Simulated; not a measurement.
All numbers below come from an electronic-structure code, DFT PBE, scalar-relativistic, plane waves, PAW. Settings: cutoff 420 eV, Γ-centred meshes spaced at most about 0.3 Å⁻¹, and about 0.25 Å⁻¹ or finer for metals (2π included), Gaussian smearing. No spin polarisation.

These are static total energies at zero pressure.

Question: Which of these relaxed structures of V2S5 is the lowest in energy?
A. Space group P-3m1 (No. 164), trigonal, a = 6.384 Å, c = 9.734 Å. V on a site of symmetry 2/m has 6 S at 2.35–2.36 Å; around V on a site of symmetry -3m lie 6 S at 2.35 Å; around S on a site of symmetry 3m lies 1 S at 1.91 Å; S on a site of symmetry m has 3 V at 2.35 Å; 1 more site not described.
B. Space group P31m (No. 157), trigonal, a = 6.394 Å, c = 6.667 Å. V has 1 S at 2.02 Å and 3 S at 2.22 Å; S on a site of symmetry 3 has 1 V at 2.02 Å; S on a site of symmetry m is surrounded by 2 V at 2.22 Å.

Answer: A. The other, B, lies 122 meV/atom higher. Counting S atoms around V (those within 1.25 times the shortest such distance or 1.15 times the sum of covalent radii; a plus sign parts nearer from farther groups): A has V 6; B has V 1+3. A holds S–S pairs (shortest 1.91 Å); in B the shortest S–S distance is 3.49 Å. Both come from invented guesses. The lowest form computed is the arrangement of A with opposed moments up to 0.4 μB (P-3m1), 13 meV/atom below it.

No dispersion correction is applied, so the spacing and binding between layers, chains or molecules are poorly described (P-3m1, P31m), and this can change margins and order among such cells. No Hubbard U is applied to the 3d shell of V. Cells relaxed within their symmetry can be saddle points. Some candidate types were left out of the draw beforehand, so a known form may be missing.
